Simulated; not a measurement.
**GeCl2: stable or not**

The cell was found from a structure generator's guess, not taken from experiment.

Level of theory: DFT PBE+D3(BJ), scalar-relativistic, plane waves, PAW. Cutoff 420 eV, Γ-centred 6×6×2 mesh (6-atom cell), Gaussian smearing of 0.02 eV, no spin polarisation.

```xyz
6
Lattice="3.8984 0.0000 0.0000 -1.9492 3.3761 0.0000 0.0000 0.0000 11.9118" Properties=species:S:1:pos:R:3 pbc="T T T"
Ge    1.9492    1.1254    1.4505
Ge    0.0000    2.2507    7.4064
Cl    0.0000    2.2507    2.9318
Cl    0.0000    0.0000   11.8821
Cl    0.0000    0.0000    5.9262
Cl    1.9492    1.1254    8.8877
```

The zero of energy is the elements' standard structures at the same level (Cl₂ as a molecule); no fitted shifts are applied.

**Question.** These tests were run: energy against the elements; phonons on a 2×2×1 q mesh. What do they show?

**Answer.**

```
                       test                            result
energy against the elements                    −0.890 eV/atom
  phonons on a 2×2×1 q mesh  imaginary modes down to 70i cm⁻¹
```

It fails one test: phonons on a 2×2×1 q mesh. So it isn't even a local minimum.

The run for the phonons used a 6×6×2 k mesh.

Wall time of the runs, where recorded: PBE+D3(BJ) single point (6 atoms), 8.8 s; PBE+D3(BJ) cell relaxation (2 runs, 6 atoms), 52 to 72 s each; PBE+D3(BJ) phonon run, 10 min. They ran on one thread of Intel Xeon at 2.5 GHz (Skylake/Cascade Lake). Each time covers all that its run computed. The hosts were shared, and the program was a development build.
